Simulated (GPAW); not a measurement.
## O/Co(0001): work function by functional and basis

Wanted: work functions and dipole of O/Co(0001), with the cost of each level.

Main program and level: GPAW 26.7.0; GPAW, PAW setups; slab in vacuum, relaxation, in the first sound run; inputs show where later runs differ.

### 1. Starting point

The cell holds 5 atoms: 4 Co and 1 O. Its edges and angles: a = 2.510 Å, b = 2.510 Å, c = 23.366 Å, α = 90.0°, β = 90.0°, γ = 60.0°. Vacuum lies along c.

### 2. Relaxation

The atoms are relaxed first, since the surface dipole, and with it the work function, follows the positions of the outer layers. The lowest 2 atoms are held at bulk positions and keep their forces.

Input file run.py:

```python
import json
import numpy as np
from ase import Atoms
from ase.constraints import FixAtoms
from ase.optimize import BFGS
from gpaw import GPAW, PW

slab = Atoms(
    ['Co', 'Co', 'Co', 'Co', 'O'],
    positions=[
        [2.51000, 1.44915, 8.00000],
        [0.00000, 0.00000, 10.03561],
        [2.51000, 1.44915, 12.07122],
        [0.00000, 0.00000, 14.10683],
        [1.25500, 0.72457, 15.36634]],
    cell=[[2.51, 0.0, 0.0], [1.255, 2.17372, 0.0], [0.0, 0.0, 23.36634]],
    pbc=[True, True, False],
    magmoms=[1.7, 1.7, 1.7, 1.7, 0.0])

slab.calc = GPAW(mode=PW(500), xc='PBE', kpts={'size': (14, 14, 1), 'gamma': True},
                 occupations={'name': 'fermi-dirac', 'width': 0.1}, nbands='160%',
                 convergence={'density': 1e-05}, maxiter=200,
                 poissonsolver={'dipolelayer': 'xy'},
                 symmetry={'tolerance': 1e-3, 'extra_ids': [1, 1, 0, 0, 0]}, txt='slab.txt')
result = {}
slab.set_constraint(FixAtoms([0, 1]))
path = []
opt = BFGS(slab, maxstep=0.2)
opt.attach(lambda: path.append((slab.get_potential_energy(), slab.positions.tolist(), slab.get_forces().tolist())))
result['relaxed'] = bool(opt.run(fmax=0.03, steps=40))
result['path'] = path
energy = slab.get_potential_energy()
fermi = slab.calc.get_fermi_level()
v = slab.calc.get_electrostatic_potential().mean((0, 1)) - fermi
n = slab.calc.get_pseudo_density().mean((0, 1))
L = slab.cell[2, 2]
z = np.arange(len(v)) * L / len(v)
low, high = slab.positions[:, 2].min(), slab.positions[:, 2].max()
below, above = np.interp([low - 5.8, high + 5.8], z, v)
slopes = [np.interp(x, z, np.gradient(v, z)) for x in (low - 5.8, high + 5.8)]
eps = np.array([[slab.calc.get_eigenvalues(k, s) for k in range(len(slab.calc.get_ibz_k_points()))]
                for s in range(slab.calc.get_number_of_spins())]) - fermi
top, bottom = eps[eps < 0].max(), eps[eps > 0].min()
dipole = slab.get_dipole_moment()[2]
print(f'energy {energy:.4f} eV, Fermi level {fermi:.4f} eV, dipole {dipole:.5f} e A')
print(f'potential 5.8 A off the faces, from the Fermi level: lower {below:.4f} eV, upper {above:.4f} eV')
print(f'slope of the potential there: lower {slopes[0]:.5f}, upper {slopes[1]:.5f} eV/A')
print(f'nearest levels on the mesh: {top:.4f} and {bottom:.4f} eV')
print('magnetic moment', round(slab.get_magnetic_moment(), 3))
result.update(energy=energy, fermi=fermi, dipole=dipole, below=below, above=above, slopes=slopes, edges=[top, bottom],
              z=z.tolist(), v=v.tolist(), n=n.tolist(), positions=slab.positions.tolist(),
              forces=slab.get_forces(apply_constraint=False).tolist(), moments=slab.get_magnetic_moments().tolist())
json.dump(result, open('result.json', 'w'))
```

Started as:

```console
OMP_NUM_THREADS=1 OPENBLAS_NUM_THREADS=1 python run.py
```

Output:

```text
Step          Energy          fmax
BFGS:    0      -37.406572        3.190947
BFGS:    1      -37.637162        2.177249
BFGS:    2      -37.696046        2.009446
BFGS:    3      -37.764500        0.378204
BFGS:    4      -37.767324        0.068185
BFGS:    5      -37.767432        0.053413
BFGS:    6      -37.767509        0.034785
BFGS:    7      -37.767578        0.021726
energy -37.6790 eV, Fermi level 0.4639 eV, dipole -0.05556 e A
potential 5.8 A off the faces, from the Fermi level: lower 4.9603 eV, upper 6.8094 eV
slope of the potential there: lower 0.00016, upper 0.00063 eV/A
nearest levels on the mesh: -0.0206 and 0.0025 eV
magnetic moment 5.244
```

The job ended after 69 min (1 thread of Arm Neoverse N1, shared host; peak memory 0.31 GiB).

Step by step:

| step | energy less that of the first step (eV) | largest force (eV/Å) |
| --- | --- | --- |
| 1 | 0.0000 | 3.1909 |
| 2 | -0.2311 | 2.1772 |
| 3 | -0.2942 | 2.0094 |
| 4 | -0.3593 | 0.3782 |
| 5 | -0.3626 | 0.0682 |
| 6 | -0.3628 | 0.0534 |
| 7 | -0.3629 | 0.0348 |
| 8 | -0.3630 | 0.0217 |

The atoms that moved most (Å):

| atom | dx | dy | dz | length |
| --- | --- | --- | --- | --- |
| Co4 | 0.000 | 0.000 | 0.107 | 0.107 |
| O5 | 0.000 | 0.000 | -0.094 | 0.094 |
| Co3 | 0.000 | 0.000 | -0.022 | 0.022 |

The relaxed structure:

```
Co O
1.0
     2.51000    0.00000    0.00000
     1.25500    2.17372    0.00000
     0.00000    0.00000   23.36634
Co O
4 1
Direct
  0.66667 0.66667 0.34237
  0.00000 0.00000 0.42949
  0.66667 0.66667 0.51568
  0.00000 0.00000 0.60829
  0.33333 0.33333 0.65359
```

Numbers from this step:

```yaml
dipole_along_the_normal: -0.05556 e·Å
levels_nearest_the_fermi_level_on_the_mesh: -0.02059, 0.002534 eV from the Fermi level
upper_work_function: 6.809 eV
lower_work_function: 4.960 eV
site_moments: 1.797, 1.708, 1.740, 0.2033, -0.006995 μB
sum_of_the_site_moments: 5.442 μB
```

The electrostatic potential energy of an electron (without an applied field's), less the Fermi level, planar mean oscillates, so the rows of the table below give means over windows of 2.06 Å about each position, cut where the curve ends. Its maxima inside the range that stand out by 2 % of the span (Å: eV): 9.0: -0.737, 11.0: -0.895, 13.1: 0.110, 14.9: -10.4, 22.8: 6.81. Its minima: 8.0: -23.6, 10.0: -23.7, 12.1: -23.8, 14.2: -24.7, 15.2: -16.5.

Electrostatic potential energy of an electron (without an applied field's), less the Fermi level, planar mean against z; means over each step:

| z (Å) | electrostatic potential energy of an electron (without an applied field's), less the Fermi level, planar mean (eV) |
| --- | --- |
| 1.03 | 5.05 |
| 3.09 | 4.96 |
| 5.15 | 4.87 |
| 7.21 | -6.14 |
| 9.27 | -10.5 |
| 11.33 | -10.7 |
| 13.39 | -9.53 |
| 15.45 | -5.96 |
| 17.51 | 6.76 |
| 19.57 | 6.81 |
| 21.63 | 6.81 |

The pseudo valence density, planar mean oscillates, so the rows of the table below give means over windows of 1 Å about each position, cut where the curve ends. Its maxima inside the range that stand out by 2 % of the span (Å: e/Å³): 8.0: 1.79, 10.1: 1.77, 12.0: 1.72, 14.2: 1.83, 15.3: 1.29. Its minima: 9.0: 0.301, 11.0: 0.308, 13.1: 0.262, 14.8: 0.945.

Table of pseudo valence density, planar mean by z; means over each step:

z (Å), pseudo valence density, planar mean (e/Å³) and a bar:
```
        4       0.00 
        5       0.00 
        6       0.01 
        7       0.20 #####
        8       1.22 ##############################
        9       0.41 ##########
       10       1.22 ##############################
       11       0.42 ##########
       12       1.21 ##############################
       13       0.37 #########
       14       1.15 ############################
       15       1.14 ############################
       16       0.33 ########
       17       0.01 
       18       0.00
```

Site moment by atom:

| atom | site moment (μB) |
| --- | --- |
| Co1 | 1.80 |
| Co2 | 1.71 |
| Co3 | 1.74 |
| Co4 | 0.20 |
| O5 | -0.01 |

The relaxation lowered the energy of the cell by 0.363 eV (energies extrapolated to zero smearing; the optimiser's log prints free energies). The largest force left on a free atom is 0.022 eV/Å.

### 3. The slab's potential

The work function is the vacuum plateau of the electrostatic potential less the Fermi level; a dipole layer lets the two faces have plateaus of their own.

This step: GPAW, PAW setups; slab in vacuum (GPAW 26.7.0).

run.py, as its differences from that of step 2:

```diff
@@ -3,4 +3,2 @@
 from ase import Atoms
-from ase.constraints import FixAtoms
-from ase.optimize import BFGS
 from gpaw import GPAW, PW
@@ -12,5 +10,5 @@
         [0.00000, 0.00000, 10.03561],
-        [2.51000, 1.44915, 12.07122],
-        [0.00000, 0.00000, 14.10683],
-        [1.25500, 0.72457, 15.36634]],
+        [2.51000, 1.44915, 12.04964],
+        [-0.00000, -0.00000, 14.21363],
+        [1.25500, 0.72457, 15.27208]],
     cell=[[2.51, 0.0, 0.0], [1.255, 2.17372, 0.0], [0.0, 0.0, 23.36634]],
@@ -23,10 +21,4 @@
                  poissonsolver={'dipolelayer': 'xy'},
-                 symmetry={'tolerance': 1e-3, 'extra_ids': [1, 1, 0, 0, 0]}, txt='slab.txt')
+                 symmetry={'tolerance': 1e-3}, txt='slab.txt')
 result = {}
-slab.set_constraint(FixAtoms([0, 1]))
-path = []
-opt = BFGS(slab, maxstep=0.2)
-opt.attach(lambda: path.append((slab.get_potential_energy(), slab.positions.tolist(), slab.get_forces().tolist())))
-result['relaxed'] = bool(opt.run(fmax=0.03, steps=40))
-result['path'] = path
 energy = slab.get_potential_energy()
```

Output:

```text
energy -37.6790 eV, Fermi level 0.4639 eV, dipole -0.05556 e A
potential 5.8 A off the faces, from the Fermi level: lower 4.9602 eV, upper 6.8093 eV
slope of the potential there: lower 0.00015, upper 0.00063 eV/A
nearest levels on the mesh: -0.0206 and 0.0025 eV
magnetic moment 5.244
```

Elapsed: 14 min, on 1 thread; peak memory 0.3 GiB.

This step gave:

```yaml
levels_nearest_the_fermi_level_on_the_mesh: -0.02059, 0.002535 eV from the Fermi level
site_moments: 1.797, 1.708, 1.740, 0.2032, -0.006998 μB
```

The electrostatic potential energy of an electron (without an applied field's), less the Fermi level, planar mean oscillates, so the rows of the table below give means over windows of 2.06 Å about each position, cut where the curve ends. Its maxima inside the range that stand out by 2 % of the span (Å: eV): 9.0: -0.737, 11.0: -0.895, 13.1: 0.110, 14.9: -10.4, 22.8: 6.81. Its minima: 8.0: -23.6, 10.0: -23.7, 12.1: -23.8, 14.2: -24.7, 15.2: -16.5.

Table of electrostatic potential energy of an electron (without an applied field's), less the Fermi level, planar mean by z; means over each step:

(Unchanged from step 2.)

Table of pseudo valence density, planar mean by z:

| z (Å) | pseudo valence density, planar mean (e/Å³) |
| --- | --- |
| 4.0 | 7.2e-5 |
| 4.5 | 2.5e-4 |
| 5.0 | 8.8e-4 |
| 5.5 | 0.00314 |
| 6.0 | 0.0110 |
| 6.5 | 0.0386 |
| 7.0 | 0.142 |
| 7.5 | 0.597 |
| 8.0 | 1.74 |
| 8.5 | 0.642 |
| 9.0 | 0.304 |
| 9.5 | 0.572 |
| 10.0 | 1.69 |
| 10.5 | 0.688 |
| 11.0 | 0.315 |
| 11.5 | 0.571 |
| 12.0 | 1.72 |
| 12.5 | 0.698 |
| 13.0 | 0.281 |
| 13.5 | 0.390 |
| 14.0 | 1.36 |
| 14.5 | 1.27 |
| 15.0 | 1.14 |
| 15.5 | 1.03 |
| 16.0 | 0.211 |
| 16.5 | 0.0269 |
| 17.0 | 0.00370 |
| 17.5 | 6.1e-4 |
| 18.0 | 1.1e-4 |

Force by atom:

| atom | x (eV/Å) | y (eV/Å) | z (eV/Å) | size |
| --- | --- | --- | --- | --- |
| Co1 | 0.000 | 0.000 | 0.359 | 0.359 |
| Co2 | 0.000 | 0.000 | -0.296 | 0.296 |
| Co3 | 0.000 | 0.000 | -0.007 | 0.007 |
| Co4 | 0.000 | 0.000 | -0.018 | 0.018 |
| O5 | 0.000 | 0.000 | 0.022 | 0.022 |

The potential is flat to 6.3e-4 eV/Å where it is read, so the vacuum is wide enough.

### 4. OptPBE vdW: xc = "optPBE-vdW"

The same geometry under optPBE-vdW, to see how far the functional moves the levels against the vacuum (the van der Waals functionals take revPBE setups).

run.py, as its differences from that of step 3:

```diff
@@ -17,3 +17,3 @@
 
-slab.calc = GPAW(mode=PW(500), xc='PBE', kpts={'size': (14, 14, 1), 'gamma': True},
+slab.calc = GPAW(mode=PW(500), xc='optPBE-vdW', kpts={'size': (14, 14, 1), 'gamma': True},
                  occupations={'name': 'fermi-dirac', 'width': 0.1}, nbands='160%',
```

Output:

```text
energy -78.1423 eV, Fermi level 0.2621 eV, dipole -0.06157 e A
potential 5.8 A off the faces, from the Fermi level: lower 5.1347 eV, upper 7.1835 eV
slope of the potential there: lower 0.00012, upper 0.00065 eV/A
nearest levels on the mesh: -0.0085 and 0.0202 eV
magnetic moment 5.078
```

Elapsed: 11 min, on 1 thread; peak memory 0.44 GiB.

This step gave:

- dipole along the normal: -0.06157 e·Å
- levels nearest the Fermi level on the mesh: -0.008513, 0.02021 eV from the Fermi level
- upper work function: 7.184 eV
- lower work function: 5.135 eV
- site moments: 1.753, 1.663, 1.679, 0.1700, -0.008093 μB
- sum of the site moments: 5.257 μB

The electrostatic potential energy of an electron (without an applied field's), less the Fermi level, planar mean oscillates, so the rows of the table below give means over windows of 2.06 Å about each position, cut where the curve ends. Its maxima inside the range that stand out by 2 % of the span (Å: eV): 9.0: -0.780, 11.0: -0.936, 13.1: 0.0885, 14.9: -10.2, 22.8: 7.18. Its minima: 8.0: -23.4, 10.0: -23.5, 12.1: -23.6, 14.2: -24.5, 15.2: -16.3.

Table of electrostatic potential energy of an electron (without an applied field's), less the Fermi level, planar mean by z; means over each step:

| z (Å) | electrostatic potential energy of an electron (without an applied field's), less the Fermi level, planar mean (eV) |
| --- | --- |
| 1.03 | 5.23 |
| 3.09 | 5.13 |
| 5.15 | 5.02 |
| 7.21 | -6.04 |
| 9.27 | -10.4 |
| 11.33 | -10.6 |
| 13.39 | -9.46 |
| 15.45 | -5.73 |
| 17.51 | 7.12 |
| 19.57 | 7.18 |
| 21.63 | 7.18 |

The pseudo valence density, planar mean oscillates, so the rows of the table below give means over windows of 1 Å about each position, cut where the curve ends. Its maxima inside the range that stand out by 2 % of the span (Å: e/Å³): 8.0: 1.80, 10.1: 1.78, 12.0: 1.73, 14.2: 1.84, 15.3: 1.29. Its minima: 9.0: 0.297, 11.0: 0.302, 13.1: 0.258, 14.8: 0.942.

The pseudo valence density, planar mean by z; means over each step:

| z (Å) | pseudo valence density, planar mean (e/Å³) |
| --- | --- |
| 4 | 1.3e-4 |
| 5 | 0.00134 |
| 6 | 0.0146 |
| 7 | 0.199 |
| 8 | 1.22 |
| 9 | 0.406 |
| 10 | 1.22 |
| 11 | 0.419 |
| 12 | 1.22 |
| 13 | 0.365 |
| 14 | 1.16 |
| 15 | 1.14 |
| 16 | 0.329 |
| 17 | 0.00745 |
| 18 | 2.2e-4 |
| 19 | 9.3e-6 |

Force by atom:

| atom | x (eV/Å) | y (eV/Å) | z (eV/Å) | size |
| --- | --- | --- | --- | --- |
| Co1 | 0.000 | 0.000 | 0.174 | 0.174 |
| Co2 | 0.000 | 0.000 | -0.291 | 0.291 |
| Co3 | 0.000 | 0.000 | 0.027 | 0.027 |
| Co4 | 0.000 | 0.000 | -0.214 | 0.214 |
| O5 | 0.000 | 0.000 | 0.387 | 0.387 |

The upper face's work function is 7.184 eV, against 6.809 eV in the first plane-wave PBE run at this geometry.

### 5. Self-consistent run

The same geometry under vdW-DF2, to see how far the functional moves the levels against the vacuum (the van der Waals functionals take revPBE setups).

run.py, as its differences from that of step 4:

```diff
@@ -17,3 +17,3 @@
 
-slab.calc = GPAW(mode=PW(500), xc='optPBE-vdW', kpts={'size': (14, 14, 1), 'gamma': True},
+slab.calc = GPAW(mode=PW(500), xc='vdW-DF2', kpts={'size': (14, 14, 1), 'gamma': True},
                  occupations={'name': 'fermi-dirac', 'width': 0.1}, nbands='160%',
```

Output:

```text
gpaw.KohnShamConvergenceError
```

The job ended after 64 min (1 thread; peak memory 0.45 GiB).

No converged result was reached; the numbers in the log don't describe the system.

### 6. Self-consistent run: xc = "LDA"

The same geometry under LDA, to see how far the functional moves the levels against the vacuum.

run.py, as its differences from that of step 5:

```diff
@@ -17,3 +17,3 @@
 
-slab.calc = GPAW(mode=PW(500), xc='vdW-DF2', kpts={'size': (14, 14, 1), 'gamma': True},
+slab.calc = GPAW(mode=PW(500), xc='LDA', kpts={'size': (14, 14, 1), 'gamma': True},
                  occupations={'name': 'fermi-dirac', 'width': 0.1}, nbands='160%',
```

Output:

```text
energy -42.7930 eV, Fermi level 0.0796 eV, dipole -0.05502 e A
potential 5.8 A off the faces, from the Fermi level: lower 5.3199 eV, upper 7.1512 eV
slope of the potential there: lower 0.00018, upper 0.00063 eV/A
nearest levels on the mesh: -0.0016 and 0.0034 eV
magnetic moment 5.017
```

Elapsed: 10 min, on 1 thread; peak memory 0.29 GiB.

Numbers from this step:

```yaml
dipole_along_the_normal: -0.05502 e·Å
levels_nearest_the_fermi_level_on_the_mesh: -0.001563, 0.003385 eV from the Fermi level
upper_work_function: 7.151 eV
lower_work_function: 5.320 eV
site_moments: 1.720, 1.627, 1.619, 0.1612, -0.008491 μB
sum_of_the_site_moments: 5.118 μB
```

The upper face's work function is 7.151 eV, against 6.809 eV in the first plane-wave PBE run at this geometry.

### 7. Self-consistent run: xc = "RPBE"

The same geometry under RPBE, to see how far the functional moves the levels against the vacuum.

run.py, as its differences from that of step 6:

```diff
@@ -17,3 +17,3 @@
 
-slab.calc = GPAW(mode=PW(500), xc='LDA', kpts={'size': (14, 14, 1), 'gamma': True},
+slab.calc = GPAW(mode=PW(500), xc='RPBE', kpts={'size': (14, 14, 1), 'gamma': True},
                  occupations={'name': 'fermi-dirac', 'width': 0.1}, nbands='160%',
```

Output:

```text
energy -35.3729 eV, Fermi level 0.6136 eV, dipole -0.05631 e A
potential 5.8 A off the faces, from the Fermi level: lower 4.7915 eV, upper 6.6655 eV
slope of the potential there: lower 0.00013, upper 0.00063 eV/A
nearest levels on the mesh: -0.0114 and 0.0038 eV
magnetic moment 5.314
```

The job ended after 12 min (1 thread; peak memory 0.3 GiB).

Numbers from this step:

```
dipole along the normal                    : -0.05631 e·Å
levels nearest the Fermi level on the mesh : -0.01145, 0.003803 eV from the Fermi level
upper work function                        : 6.665 eV
lower work function                        : 4.791 eV
site moments                               : 1.822, 1.733, 1.773, 0.2181, -0.006704 μB
sum of the site moments                    : 5.540 μB
```

The upper face's work function is 6.665 eV, against 6.809 eV in the first plane-wave PBE run at this geometry.

### 8. Self-consistent run: xc = "revPBE"

The same geometry under revPBE, to see how far the functional moves the levels against the vacuum.

run.py, as its differences from that of step 7:

```diff
@@ -17,3 +17,3 @@
 
-slab.calc = GPAW(mode=PW(500), xc='RPBE', kpts={'size': (14, 14, 1), 'gamma': True},
+slab.calc = GPAW(mode=PW(500), xc='revPBE', kpts={'size': (14, 14, 1), 'gamma': True},
                  occupations={'name': 'fermi-dirac', 'width': 0.1}, nbands='160%',
```

Output:

```text
energy -35.7871 eV, Fermi level 0.5895 eV, dipole -0.05568 e A
potential 5.8 A off the faces, from the Fermi level: lower 4.8160 eV, upper 6.6692 eV
slope of the potential there: lower 0.00014, upper 0.00063 eV/A
nearest levels on the mesh: -0.0145 and 0.0037 eV
magnetic moment 5.295
```

Wall time 9.6 min (1 thread); peak memory 0.31 GiB.

Numbers from this step:

| Property | Result |
| --- | --- |
| dipole along the normal | -0.05568 e·Å |
| levels nearest the Fermi level on the mesh | -0.01447, 0.003680 eV from the Fermi level |
| upper work function | 6.669 eV |
| lower work function | 4.816 eV |
| site moments | 1.815, 1.726, 1.765, 0.2138, -0.006781 μB |
| sum of the site moments | 5.513 μB |

The electrostatic potential energy of an electron (without an applied field's), less the Fermi level, planar mean oscillates, so the rows of the table below give means over windows of 2.06 Å about each position, cut where the curve ends. Its maxima inside the range that stand out by 2 % of the span (Å: eV): 9.0: -0.852, 11.0: -1.01, 13.1: 0.00519, 14.9: -10.5, 22.8: 6.67. Its minima: 8.0: -23.7, 10.0: -23.8, 12.1: -23.9, 14.2: -24.8, 15.2: -16.6.

Table of electrostatic potential energy of an electron (without an applied field's), less the Fermi level, planar mean by z; means over each step:

z (Å), electrostatic potential energy of an electron (without an applied field's), less the Fermi level, planar mean (eV) and a bar from the least value:
```
     1.03        4.9 ###########################
     3.09        4.8 ###########################
     5.15        4.7 ###########################
     7.21       -6.3 ########
     9.27      -10.6 
    11.33      -10.8 
    13.39       -9.6 ##
    15.45       -6.1 ########
    17.51        6.6 ##############################
    19.57        6.7 ##############################
    21.63        6.7 ##############################
```

The upper face's work function is 6.669 eV, against 6.809 eV in the first plane-wave PBE run at this geometry.

### 9. Real-space grid: mode = "fd"

A real-space grid is a second complete basis, so it checks the plane-wave result.

run.py, as its differences from that of step 8:

```diff
@@ -3,3 +3,3 @@
 from ase import Atoms
-from gpaw import GPAW, PW
+from gpaw import GPAW
 
@@ -17,3 +17,3 @@
 
-slab.calc = GPAW(mode=PW(500), xc='revPBE', kpts={'size': (14, 14, 1), 'gamma': True},
+slab.calc = GPAW(mode='fd', h=0.18, xc='PBE', kpts={'size': (14, 14, 1), 'gamma': True},
                  occupations={'name': 'fermi-dirac', 'width': 0.1}, nbands='160%',
```

Output:

```text
energy -39.0989 eV, Fermi level -5.8957 eV, dipole -0.05625 e A
potential 5.8 A off the faces, from the Fermi level: lower 4.9603 eV, upper 6.8311 eV
slope of the potential there: lower -0.00005, upper 0.00000 eV/A
nearest levels on the mesh: -0.0201 and 0.0066 eV
magnetic moment 5.248
```

Elapsed: 31 min, on 1 thread; peak memory 0.83 GiB.

This step gave:

| Item | Value |
| --- | --- |
| dipole along the normal | -0.05625 e·Å |
| levels nearest the Fermi level on the mesh | -0.02009, 0.006604 eV from the Fermi level |
| upper work function | 6.831 eV |
| lower work function | 4.960 eV |
| site moments | 1.801, 1.712, 1.745, 0.2005, -0.006911 μB |
| sum of the site moments | 5.451 μB |

The upper face's work function is 6.831 eV, against 6.809 eV in the first plane-wave PBE run at this geometry.

(Continued in part 2 of 2.)

[Logs are printed without paths, hosts, clocks, repeated set-up lines and the standing remarks that a program may print on its own settings, such as how far it seeks lower states.]

[Hosts, paths, dates, database ids (printed as entryN), source tags and the programs' standing remarks are cut or masked in the printed files.]
